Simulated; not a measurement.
A series in volume ratio on LaAs

Plane-wave density functional theory, PAW datasets, Gaussian smearing 0.05 eV: equation of state, the given cell scaled in volume with shape and atoms relaxed at each volume. The results are calculated, by an electronic-structure code.

The cell before it is scaled or strained (space group Fm-3m, No. 225):
```
cell vectors (Å)
   0.0000     3.0975     3.0975
   3.0975     0.0000     3.0975
   3.0975     3.0975     0.0000
atoms (fractions of the cell vectors)
La  0.50000  0.50000  0.50000
As  0.00000  0.00000  0.00000
```

Settings of every row: paw set soft_2; functional PBE; spin treatment none; moment partition spheres; spin axis none; wave cutoff 420 eV; k mesh 10x10x10; symmetry use detected.

Atom hubbard u: 0 on all atoms.

```
row  volume ratio  V (Å³/atom)  energy above given cell (meV per atom)  pressure (GPa)
  1         0.945       28.085                                   19.97           4.099
  2          0.96       28.531                                   10.31           2.864
  3          0.98       29.125                                     2.5           1.358
  4             1        29.72                                       0          -0.007
  5          1.02       30.314                                    2.34          -1.245
  6          1.04       30.909                                    9.06          -2.364
  7          1.07         31.8                                       ?               ?
  8           1.1       32.692                                   51.39          -5.097
```

Question: what energy above given cell and pressure should row 7 give?

Worked fit of energy above given cell. Take u = (V_r/V)^(2/3) − 1 with V_r = 29.72 Å³ an atom, which is twice the finite (Eulerian) strain; such expansions in the strain, on which the Birch-Murnaghan equation of state is built, carry the rest volume and the bulk modulus. The shown rows have u = 0.03844, 0.02759, 0.01357, 0, -0.01311, -0.02581, -0.06156. Least squares give energy above given cell = 0.009 − 0.94 × u + 13542.6 × u² meV per atom; a straight line predicts inner rows, each left out in turn, worse (root mean square 13 against 0.015 meV per atom). The rows lie off it by -0.01, 0.02, 0.01, -0.01, -0.01, 0.01, 0.00. Its lowest point lies at u = 0.0000, or V = 29.72 Å³ an atom, and the curvature there gives the bulk modulus with shape and atoms relaxed, B = (4/9)(1 + u)² E″(u)/V = 64.9 GPa. The withheld row has u = -0.0441, so the fit gives 0.009 − 0.94 × (-0.0441) + 13542.6 × (-0.0441)² = 26.39 meV per atom.

The calculation gave 26.44 meV per atom. The fit lies 0.05 meV per atom (0.097 % of the column's range) below it; its largest miss of a shown row is 0.02 meV per atom.

Worked fit of pressure. Take u = (V_r/V)^(2/3) − 1 with V_r = 29.72 Å³ an atom, which is twice the finite (Eulerian) strain; such expansions in the strain, on which the Birch-Murnaghan equation of state is built, carry the rest volume and the bulk modulus. The shown rows have u = 0.03844, 0.02759, 0.01357, 0, -0.01311, -0.02581, -0.06156. Least squares give pressure = −0.0083 + 97.52 × u + 241.44 × u² GPa; a straight line predicts inner rows, each left out in turn, worse (root mean square 0.23 against 0.0018 GPa). The rows lie off it by 0.002, -0.002, -0.002, 0.001, 0.000, 0.000, 0.000. The pressure vanishes at u = 0.0001, or V = 29.72 Å³ an atom, and there the bulk modulus with shape and atoms relaxed is B = −V dP/dV = (2/3)(1 + u) dP/du = 65 GPa. The withheld row has u = -0.0441, so the fit gives −0.0083 + 97.52 × (-0.0441) + 241.44 × (-0.0441)² = -3.839 GPa.

The calculation gave -3.837 GPa. The fit lies 0.002 GPa (0.022 % of the column's range) below it; its largest miss of a shown row is 0.002 GPa.

Time and hardware: 8 of the runs behind this (PBE single point; inputs of 2 atoms) took 0.96 to 7.2 s of wall time each (median 1.2 s), on 2 threads of Intel Xeon Platinum 8488C (Sapphire Rapids). Launch command: `dft run input.yaml --threads 2 --pin off --max-ram 3072MiB --backend cpu --events-out ev --progress --plain --runs-dir out`. The hosts were shared with other jobs. The program was a development build.
